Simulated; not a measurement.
## Two states of LiCrS2

```
Cr S Li
1.0
     3.33638    0.00000    5.57931
    -1.66819    2.88940    0.00000
     3.33638    0.00000   -5.57931
Cr S Li
2 4 2
Direct
  0.00000 0.00000 0.00000
  0.50000 0.00000 0.50000
  0.29165 0.66670 0.04165
  0.79165 0.66670 0.54165
  0.20835 0.33330 0.45835
  0.70835 0.33330 0.95835
  0.25000 0.00000 0.75000
  0.75000 0.00000 0.25000
```

Single point with r2SCAN, with U_eff = 6.54 eV on Cr d (all-electron-ortho-atomic projectors). Cutoff 500 eV, PAW datasets, 6×6×6 Γ-centred k mesh, fermi-dirac filling (width 0.1 eV).

State A: Cr1 up, Cr2 down (collinear spin). State B: Cr1 up, Cr2 up (collinear spin).

Compare the two self-consistent states.

State B is lower by 7.3 meV an atom at zero smearing.

| state | free energy (meV/atom) | largest moment in a small sphere (μB) | net moment (μB/cell) | gap on mesh (eV) | pressure (GPa) | largest force (eV/Å) |
| --- | --- | --- | --- | --- | --- | --- |
| A | 7.4 | 3.08 | 0.00 | 1.13 | 19.6 | 0.14 |
| B | 0.0 | 3.14 | 6.00 | 0.80 | 20.2 | 0.21 |

Origin: a known structure type with other elements, at an estimated volume, so it need not be a known compound. Caveats: atoms or cell far from equilibrium.

Run times: of two timed runs behind this (inputs of 8 atoms), the shorter took 5.1 min of wall time and the longer 5.3 min, on one thread (processor not recorded). The program was a development build.
